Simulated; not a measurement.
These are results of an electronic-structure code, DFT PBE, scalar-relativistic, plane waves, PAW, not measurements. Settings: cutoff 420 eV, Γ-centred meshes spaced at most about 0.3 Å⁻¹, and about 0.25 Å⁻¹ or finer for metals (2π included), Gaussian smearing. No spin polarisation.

All energies are static (0 K, no zero-point motion).

Two relaxed structures of Sn4As:

A.

Space group Im-3m (No. 229). a = 6.754 Å, b = 6.754 Å, c = 6.754 Å, α = 90.00°, β = 90.00°, γ = 90.00°
```
atom  site  symmetry       x       y       z
  Sn    8c      .-3m  0.2500  0.2500  0.7500
  As    2a      m-3m  0.0000  0.0000  0.0000
```

B.

Space group I4mm (No. 107). a = 6.990 Å, b = 6.990 Å, c = 6.174 Å, α = 90.00°, β = 90.00°, γ = 90.00°
```json
{"atom": "Sn", "site": "8c", "symmetry": "..m", "x": "0.2155", "y": "0.7845", "z": "0.2787"}
{"atom": "As", "site": "2a", "symmetry": "4mm", "x": "0.0000", "y": "0.0000", "z": "0.8849"}
```

Problem. Which would you expect to be lower, and how large is the difference?

Solution. B is lower, by 86 meV/atom. A has space group Im-3m (No. 229), 30.8 Å³/atom and no gap on its mesh; B has space group I4mm (No. 107), 30.2 Å³/atom and no gap. Counting Sn atoms around As (those within 1.25 times the shortest such distance or 1.15 times the sum of covalent radii; a plus sign parts nearer from farther groups), A has As 8 and B has As 4+4. Even the lower one lies +0.16 eV/atom against the reference forms of the elements (uncorrected), so neither is stable at this level. In A, around Sn lie 2 As at 2.92 Å and 6 Sn at 3.38 Å; As has 8 Sn at 2.92 Å. In B, around Sn lie 1 As at 2.89 Å, 4 Sn at 3.01–3.16 Å and 1 As at 3.23 Å; As is surrounded by 4 Sn at 2.89 Å and 4 Sn at 3.23 Å. Origin: A, invented; B, invented, then shaken at random and relaxed again. Shaken at random and relaxed again, A falls into B, 86 meV/atom lower, so it is a saddle point or a shallow minimum. The lowest form computed isn't among them: it has space group P4/mmm (No. 123), 29.2 Å³/atom and lies 20 meV/atom below the best shown.

Cells without such a test can be saddle points. Some structure types and database cells were kept out of the candidates from the start, so a known form may be missing.
